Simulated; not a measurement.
An input:

```yaml
crystal:
  lattice:
    - [0.0, 3.3289000152, 3.3289000152]
    - [3.3289000152, 0.0, 3.3289000152]
    - [3.3289000152, 3.3289000152, 0.0]
  atoms:
    - { symbol: Sn, position: [0.5, 0.5, 0.5] }
    - { symbol: Sn, position: [0.75, 0.75, 0.75] }
hamiltonian:
  xc: pbe
  pseudopotentials:
    kind: paw
    paw:
      Sn: "pseudopotentials/Sn.paw"
basis:
  ecutwfc: 420
  fft_grid_basis: typed
kpoints:
  mp_grid: { grid: [14, 14, 14], shift: [0, 0, 0] }
magnetization:
  spin_polarized: false
scf:
  occupations: { method: fermi_dirac, width: 0.1 }
```

and its output:

```
Engine: dft, x86_64-unknown-linux-gnu
Pseudopotentials: kind: paw
Pseudopotential: Sn, paw, valence charge 14, recommended cutoff 420 eV (normal) 
Functional definition: PBE
  parameter kappa = 0.804
  parameter beta = 0.06672455060314922
  exchange = pbe_x(kappa = kappa, mu = beta*pi^2/3)
  correlation = pbe_c(beta = beta)
Crystal: 2 atoms, lattice volume = 73.779 Å³
Basis set: ecut = 420 eV, 1459 PW (Γ)
Bands: 18, of which v1, the nominal top of the filled ones, is band 14 counted from 1 (13 counted from 0)
Symmetry: 48 space group operations
Space group: Fd-3m (ITA 227), of the structure as read, at distance tolerance 4.2e-5 Å
k-points: 104 of 2744
Non-local potential: Sn, projectors of the file, l = 0: 2, l = 1: 2, l = 2: 2, l = 3: 2
PAW form: soft (Blöchl's): semilocal exchange-correlation on the pseudo side does not see the compensation charge
PAW one-centre angular grid: Sn, 590 points (default); XC on 64 Gauss nodes
Initial density: superposition of atomic densities (neutral atoms: chi_scale 0, normalization atom), corrected by the library's trained network
Initial wavefunctions: pseudopotential atomic-orbital guess
Functional: x = pbe(κ = 0.804, μ = 0.2195149727645171), c = pbe(β = 0.06672455060314922)
SCF iter   1: F=—  HF=-12048.428987 eV  |F-HF|=—  |Δ(HF+E_count)|=         —  Δρ=8.47e-4  dr2=1.06e-3  ethr=1.77e-3  ⟨swp⟩=5.9  Hψ=9700  notcnv=0
SCF iter   2: F=—  HF=-12048.427964 eV  |F-HF|=—  |Δ(HF+E_count)|=   1.02e-3  Δρ=6.46e-4  dr2=8.40e-4  ethr=3.79e-6  ⟨swp⟩=2.1  Hψ=4055  notcnv=0
SCF iter   3: F=—  HF=-12048.428042 eV  |F-HF|=—  |Δ(HF+E_count)|=   7.88e-5  Δρ=3.83e-4  dr2=3.37e-4  ethr=3.00e-6  ⟨swp⟩=2.7  Hψ=3397  notcnv=0
SCF iter   4: F=—  HF=-12048.428186 eV  |F-HF|=—  |Δ(HF+E_count)|=   1.44e-4  Δρ=2.72e-4  dr2=6.12e-5  ethr=1.20e-6  ⟨swp⟩=3.0  Hψ=3422  notcnv=0
SCF iter   5: F=—  HF=-12048.428232 eV  |F-HF|=—  |Δ(HF+E_count)|=   4.64e-5  Δρ=1.44e-4  dr2=1.19e-5  ethr=2.19e-7  ⟨swp⟩=2.0  Hψ=2314  notcnv=0
SCF iter   6: F=—  HF=-12048.428231 eV  |F-HF|=—  |Δ(HF+E_count)|=   1.51e-6  Δρ=1.58e-5  dr2=1.76e-7  ethr=4.26e-8  ⟨swp⟩=2.0  Hψ=3341  notcnv=0
SCF iter   7: F=-12048.428231 eV  HF=-12048.428231 eV  |F-HF|=1.28e-8  |Δ(HF+E_count)|=   1.78e-7  Δρ=2.59e-6  dr2=3.09e-9  ethr=3.57e-10  ⟨swp⟩=3.0  Hψ=4033  notcnv=0
SCF 1 converged in 7 iterations: F = -12048.428231 eV  dr2 = 3.09e-9
SCF converged after 7 iterations
Free energy (F): -12048.428231 eV
Harris-Foulkes:  -12048.428231 eV  (|F-HF|=1.28e-8)
Internal energy: -12048.422168 eV  (E = F + TS)
E sigma→0 (E₀):  -12048.425200 eV
Entropy (-TS):   -0.006063 eV (-3.032 meV/atom)
Fermi energy:    6.911951 eV
--- Per-component energies (eV) ---
  E_band       = -270.528456
  E_kinetic    = 372.970597
  E_local      = -2395.634297  (includes V_loc(G=0)·N_el)
  E_nonlocal   = -64.180035
  E_hartree    = 1360.638106
  E_xc         = -763.482787
  E_vxc        = -190.148045  (∫ρ·V_xc dr)
  E_paw        = -8275.197986  (= ΣΔE_a)
  E_vpaw       = -714.814695  (= ΣTr[D̂ρ^β])
  E_aug_tail   = -0.000001  (compensation charges beyond the density's cutoff)
  E_ewald      = -2283.535766
  E_smearing   = -0.006063  (= −TS)
  E_closure    = -0.000000  (closes the sum)
  Σ components = -12048.428231   (vs F -12048.428231, Δ=0.00e0)
```

Cost: the run behind this (2 atoms in its input) took 6.6 s on one thread (processor not recorded). The program was a development build.
